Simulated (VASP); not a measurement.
A run of VASP 6.6.1 is set up as follows.

File INCAR:

```
  PREC = Accurate
  ENCUT = 400
  EDIFF = 1E-6
  ISMEAR = 0
  SIGMA = 0.01
  LREAL = F
  LASPH = T
  NELM = 60
  ALGO = Fast
  ISIF = 2
  LWAVE = F
  LCHARG = F
  GGA = RP
  IVDW = 12
  ISYM = 0
```

The input KPOINTS:

```
regular mesh
0
Gamma
  1 1 1
```

POSCAR

```
HO                                      
1.0
   12.9224456750      0.0000000000      0.0000000000
    0.0000000000     13.4224456750      0.0000000000
    0.0000000000      0.0000000000     13.9224456750
  O               H             
     2     2
Selective dynamics
Direct
     0.5001445393000026    0.5246140216000015    0.5468873717999969   F   F   F
     0.4997889838677629    0.4795039398155161    0.4499038627695345   T   T   T
     0.4987949522625432    0.4631008201905668    0.5844988928710007   T   T   T
     0.5011787431569396    0.5410030538224904    0.4122972014831529   T   T   T
```

Potentials or basis: VASP PAW PBE potentials, release 64 (O, H).

Launch:

```sh
$ cat potpaw_PBE.64/O/POTCAR potpaw_PBE.64/H/POTCAR > POTCAR
$ mpirun -np 4 vasp_gam > vasp.out
```

Problem. What does it give for the dispersion energy per atom?

Solution. -0.030 eV.

Problem. Estimate the gap between the frontier levels.

Solution. 4.05 eV.

Problem. What does it give for the largest force?

Solution. 0.295 eV/Å.

Forces in eV/Å, atoms in the order of the input:
```
O    0.001  0.113  0.273
O   -0.001 -0.120 -0.268
H    0.000  0.003  0.003
H    0.000  0.004 -0.007
```

Caveat: the PAW data sets were made with another functional, which shifts forces and pressure a little.

Cost: the RPBE+D3(BJ) single point behind this (4 atoms in its input) needed 23 s of wall time on 4 MPI ranks of Intel Xeon 6975P-C (Granite Rapids). The host was shared with other jobs, which can slow a run.
